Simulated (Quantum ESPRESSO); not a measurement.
# The net moment per atom of Ni2C, sorted by core time

Space group P3m1 (No. 156). a = 2.492 Å, b = 2.492 Å, c = 21.302 Å, α = 90.00°, β = 90.00°, γ = 120.00°
```json
{"atom": "Ni", "site": "1a", "symmetry": "3m.", "x": "0.0000", "y": "0.0000", "z": "0.3051"}
{"atom": "Ni", "site": "1b", "symmetry": "3m.", "x": "0.3333", "y": "0.6667", "z": "0.4006"}
{"atom": "Ni", "site": "1c", "symmetry": "3m.", "x": "0.6667", "y": "0.3333", "z": "0.4961"}
{"atom": "Ni", "site": "1a", "symmetry": "3m.", "x": "0.0000", "y": "0.0000", "z": "0.5916"}
{"atom": "C", "site": "1a", "symmetry": "3m.", "x": "0.0000", "y": "0.0000", "z": "0.6949"}
{"atom": "C", "site": "1b", "symmetry": "3m.", "x": "0.3333", "y": "0.6667", "z": "0.6949"}
```

```tsv
rung	level	program and potentials	cutoff (eV)	k mesh	smearing	core time	chip	net moment per atom (μB)	notes
LDA	LDA	Quantum ESPRESSO, PseudoDojo 0.4.1 SR LDA standard	1333	10 × 10 × 1	cold 0.15	5.8 min	Intel Xeon 6975P-C Granite Rapids	0.43	-
GGA	PBE	Quantum ESPRESSO, SSSP 1.3 efficiency PBE	748	10 × 10 × 1	cold 0.15	8.5 min	Intel Xeon 6975P-C Granite Rapids	0.47	-
non-local van der Waals functional	rev-vdW-DF2	Quantum ESPRESSO, SSSP 1.3 efficiency PBE	748	10 × 10 × 1	cold 0.15	9.5 min	Intel Xeon 6975P-C Granite Rapids	(a)	potentials made for PBE
non-local van der Waals functional	vdW-DF-cx	Quantum ESPRESSO, SSSP 1.3 efficiency PBE	748	10 × 10 × 1	cold 0.15	9.9 min	Intel Xeon 6975P-C Granite Rapids	0.47	potentials made for PBE
non-local van der Waals functional	optB86b-vdW	Quantum ESPRESSO, SSSP 1.3 efficiency PBE	748	10 × 10 × 1	cold 0.15	12 min	Intel Xeon 6975P-C Granite Rapids	0.46	potentials made for PBE
GGA + dispersion	PBE+D3(BJ)	Quantum ESPRESSO, SSSP 1.3 efficiency PBE	748	10 × 10 × 1	cold 0.15	17 min	Intel Xeon Platinum 8259CL Skylake/Cascade Lake	0.47	-
```

Times are single runs on shared hosts and different chips, so they are rough; meshes, cutoffs and the tasks' sizes weigh on the time. Task: single point. All rows: collinear spin, ferromagnetic start. Smearing widths are in eV. The cell was made for these runs and isn't a measured one. For a metal such meshes aren't converged. Meshes are those of the run's cell of 6 atoms unless a note names another. A magnetic state is the one that its parallel start led to; the crystal's real order can differ. Runs on faulty files, with rough fits or with known faults for this quantity aren't shown. No row holds spin-orbit coupling.

Q: Estimate the value left out from the other rows.

A: (a) 0.45 μB.

The version of Quantum ESPRESSO was 7.5.
